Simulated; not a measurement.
Computed with an electronic-structure code, DFT PBE, scalar-relativistic, plane waves, PAW. All cells share a 420 eV cutoff and Γ-centred k meshes spaced at most about 0.3 Å⁻¹ (about 0.25 or finer for metals, 2π included). No spin polarisation.

Each guess is relaxed in cell and atoms at zero pressure, on a coarse mesh first where it starts far from rest and then on a converged one. The steps can't lower the symmetry of the start, but it can rise. Energies are static (0 K, no zero-point motion).

Two unrelaxed guesses for Ti₃Br:

A. (collinear spin from parallel moments)

```xyz
4
Lattice="4.3631 0.0000 0.0000 0.0000 4.3631 0.0000 0.0000 0.0000 4.3631" Properties=species:S:1:pos:R:3 pbc="T T T"
Ti    0.0000    2.1815    2.1815
Ti    2.1815    0.0000    2.1815
Ti    2.1815    2.1815    0.0000
Br    0.0000    0.0000    0.0000
```

B. (collinear spin from parallel moments)

```xyz
4
Lattice="4.3836 0.0000 0.0000 0.0000 4.3836 0.0000 0.0000 0.0000 4.3836" Properties=species:S:1:pos:R:3 pbc="T T T"
Ti    2.1918    0.0000    0.0000
Ti    0.0000    2.1918    0.0000
Ti    0.0000    0.0000    2.1918
Br    2.1918    2.1918    2.1918
```

Question: Where do they end, and which end is lower?

Answer: Both fall into one structure. A: Pm-3m at 20.8 Å³/atom → Pm-3m at 17.0 Å³/atom; B: Pm-3m at 21.1 Å³/atom → Pm-3m at 17.0 Å³/atom. Conventional cell: a = 4.084 Å. Around Ti lie 4 Br at 2.89 Å and 8 Ti at 2.89 Å; Br has 12 Ti at 2.89 Å.

```cif
data_structure
_symmetry_space_group_name_H-M 'Pm-3m'
_symmetry_Int_Tables_number 221
_cell_length_a 4.0841
_cell_length_b 4.0841
_cell_length_c 4.0841
_cell_angle_alpha 90.000
_cell_angle_beta 90.000
_cell_angle_gamma 90.000
_cell_volume 68.12
loop_
_atom_site_label
_atom_site_type_symbol
_atom_site_symmetry_multiplicity
_atom_site_Wyckoff_symbol
_atom_site_fract_x
_atom_site_fract_y
_atom_site_fract_z
_atom_site_occupancy
Ti1 Ti 3 c 0.00000 0.50000 0.50000 1
Br1 Br 1 a 0.00000 0.00000 0.00000 1
```

Ends held by symmetry can be saddle points. This end isn't the lowest form computed: that has space group R3m (No. 160) and lies 0.33 eV/atom below it. Even the lowest of the cells shown lies +0.31 eV/atom against the elements. An odd number of electrons in the primitive cell allows no gap without spin; a larger cell or a magnetic state could open one. Some types were kept out of the candidates beforehand, so the set may lack a known form.
